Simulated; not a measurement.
# Kick test of a cell of Be₂Ag


Theory: DFT PBE, scalar-relativistic, plane waves, PAW. Plane waves to 420 eV, a k mesh through Γ of 10×10×10 on the computed 6-atom cell and Gaussian smearing (0.10 eV); no spin polarisation.

The cell below (6 atoms, space group Fd-3m (No. 227)) is relaxed within its symmetry.

```cif
data_structure
_symmetry_space_group_name_H-M 'P 1'
_symmetry_Int_Tables_number 1
_cell_length_a 4.5315
_cell_length_b 4.5315
_cell_length_c 4.5315
_cell_angle_alpha 60.000
_cell_angle_beta 60.000
_cell_angle_gamma 60.000
_cell_volume 65.80
loop_
_atom_site_label
_atom_site_type_symbol
_atom_site_fract_x
_atom_site_fract_y
_atom_site_fract_z
_atom_site_occupancy
Be1 Be 0.62500 0.12500 0.62500 1
Be2 Be 0.62500 0.62500 0.12500 1
Be3 Be 0.62500 0.62500 0.62500 1
Be4 Be 0.12500 0.62500 0.62500 1
Ag1 Ag 0.25000 0.25000 0.25000 1
Ag2 Ag 0.00000 0.00000 0.00000 1
```

For the test a repeat of it with 12 atoms (edges 4.53, 4.53, 7.85 Å) was strained at random (σ = 1.5 % a component), the atoms were moved at random (σ = 0.05 Å), and all was relaxed again on a coarse 6×6×6 mesh (in the run’s order of axes) with 0.20 eV smearing, with no symmetry imposed.

Problem. What happens?

Solution. It returns, within 1 meV/atom of the unmoved cell on that mesh and with the same symmetry when read at 0.1 Å. So it is stable against the distortions that fit this cell and that this random move excites. Modes that don't fit the cell aren't tested.

Wall-clock times, where recorded: PBE single point (12 atoms), 10 s; PBE cell relaxation (6 atoms), 12 s. They ran on one thread of Intel Xeon Platinum 8488C (Sapphire Rapids). Launch command: `dft run input.yaml --threads 1 --pin off --max-ram 2560MiB --backend cpu --events-out ev --progress --plain --runs-dir out`. This isn't a like-for-like benchmark. The hosts were shared with other jobs. The program was a development build.
